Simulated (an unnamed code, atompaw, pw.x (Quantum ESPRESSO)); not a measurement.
**Equation-of-state test of one PAW (atompaw) potential (Nb (Z = 41))**

atompaw 4.2.0.5 input, output lines left out:

```
Nb 41
LDA-PW scalarrelativistic loggrid 1500 logderivrange -6 5 276
5 5 4 0 0 0
5 0 0.75
5 1 0.25
4 2 4
0 0 0
c
c
c
v
v
c
c
v
v
c
v
2
2.50 1.18 2.40 1.30
n
n
y
3
n
custom polynom2 7 10 vanderbiltortho sinc
bessel
1.55
2.50
1.90
2.50
2.50
2.10
```

Crystal test: sc Nb in pw.x 7.5, no spin, 12³ k-points, Fermi–Dirac smearing 0.01 Ry, cutoffs 85/850 Ry. The lattice is a test structure that the element need not adopt, and mesh and smearing are coarse.

pw.x input:

```
&control
  calculation='scf', prefix='x', pseudo_dir='./', outdir='./tmp', tstress=.true., disk_io='none'
/
&system
  ibrav=0, nat=1, ntyp=1, ecutwfc=85, ecutrho=850, nbnd=14,
  occupations='smearing', smearing='fd', degauss=0.01
/
&electrons
  conv_thr=1e-09, mixing_beta=0.4, electron_maxstep=70
/
ATOMIC_SPECIES
Nb 1.0 Nb.UPF
CELL_PARAMETERS angstrom
  2.65735467 0.00000000 0.00000000
  0.00000000 2.65735467 0.00000000
  0.00000000 0.00000000 2.65735467
ATOMIC_POSITIONS crystal
Nb 0.0000 0.0000 0.0000
K_POINTS automatic
12 12 12 0 0 0
```

```bash
pw.x < Nb.scf.in > Nb.scf.out
```

How does the run end?

Failed: no self-consistency to 1e-9 Ry within 70 iterations.  The log shows:

```
     unit-cell volume          =     126.6325 (a.u.)^3
     number of electrons       =        13.00
     number of Kohn-Sham states=           14
     kinetic-energy cutoff     =      85.0000  Ry
     charge density cutoff     =     850.0000  Ry
     scf convergence threshold =      1.0E-09
     Exchange-correlation= SLA PW NOGX NOGC
     number of k points=    84  Fermi-Dirac smearing, width (Ry)=  0.0100
     iteration #  1     ecut=    85.00 Ry     beta= 0.40
     total energy              =    -326.00243722 Ry
     estimated scf accuracy    <       0.37421204 Ry
     iteration #  2     ecut=    85.00 Ry     beta= 0.40
     total energy              =    -326.01113235 Ry
     estimated scf accuracy    <       0.09441167 Ry
     iteration #  3     ecut=    85.00 Ry     beta= 0.40
     total energy              =    -326.01285142 Ry
     estimated scf accuracy    <       0.02395270 Ry
     iteration #  4     ecut=    85.00 Ry     beta= 0.40
     total energy              =    -326.01091057 Ry
     estimated scf accuracy    <       0.00286744 Ry
     [... 62 iterations left out ...]
     iteration # 67     ecut=    85.00 Ry     beta= 0.40
     negative rho (up, down):  9.474E-04 0.000E+00
     total energy              =    -326.01427475 Ry
     estimated scf accuracy    <       0.00880245 Ry
     iteration # 68     ecut=    85.00 Ry     beta= 0.40
     total energy              =    -326.01288248 Ry
     estimated scf accuracy    <       0.00426509 Ry
     iteration # 69     ecut=    85.00 Ry     beta= 0.40
     negative rho (up, down):  2.043E-03 0.000E+00
     total energy              =    -326.01396026 Ry
     estimated scf accuracy    <       0.00400956 Ry
     iteration # 70     ecut=    85.00 Ry     beta= 0.40
     negative rho (up, down):  5.018E-03 0.000E+00
     total energy              =    -326.01578933 Ry
     estimated scf accuracy    <       0.00878590 Ry
     convergence NOT achieved after  70 iterations: stopping
     Message from routine punch:
     Nothing written, as per user request (disk_io='none')
```
